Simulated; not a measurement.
## CdF: convergence with ecutrho ratio

Crystal: CdF.

```
Cd F
1.0
     0.00000    2.53120    2.53120
     2.53120    0.00000    2.53120
     2.53120    2.53120    0.00000
Cd F
1 1
Cartesian
  0.0051 0.0031 0.0034
  2.5714 2.5544 2.5019
```

The cell was built by a generator and needn't be a form met in nature.

The cell isn't the ideal one: atoms moved at random, drawn with an rms of 0.05 Å.

| Property | Result |
| --- | --- |
| Program | unnamed code |
| Task | convergence study |
| Functional | LDA |
| Potentials or basis | built-in PAW |
| Cutoff | 420 eV |
| Density cutoff | 1680 eV |
| k mesh | 7 × 7 × 7 |
| Occupations | methfessel-paxton, width 0.1 eV |
| Spin | no spin polarisation |

These are the settings of the first run; the series varies ecutrho ratio, with any setting tied to it.

Hardware: 2 threads of Arm Neoverse V2, on a shared host.

| ecutrho ratio | energy less the tightest run, at zero smearing (meV/atom) | SCF cycles | CPU time (s) | peak memory (GiB) |
| --- | --- | --- | --- | --- |
| 4 | 0.00 | 6 | 6 | 0.36 |
| 5 | 0.00 | 6 | 6.1 | 0.37 |
| 6 | 0.00 | 6 | 6.2 | 0.37 |
| 8 | 0.00 | 6 | 6.2 | 0.38 |
| 10 | 0.00 | 6 | 6.2 | 0.39 |
| 12 | 0.00 | 6 | 6.2 | 0.4 |

Against the tightest run, the energy stays within 1 meV/atom from 4 on. The tightest run that finished is the yardstick and may itself not be fully converged.

Caveat, for the tightest run too: an odd number of electrons without spin polarisation forces a metal; a magnetic or distorted state may lie lower.
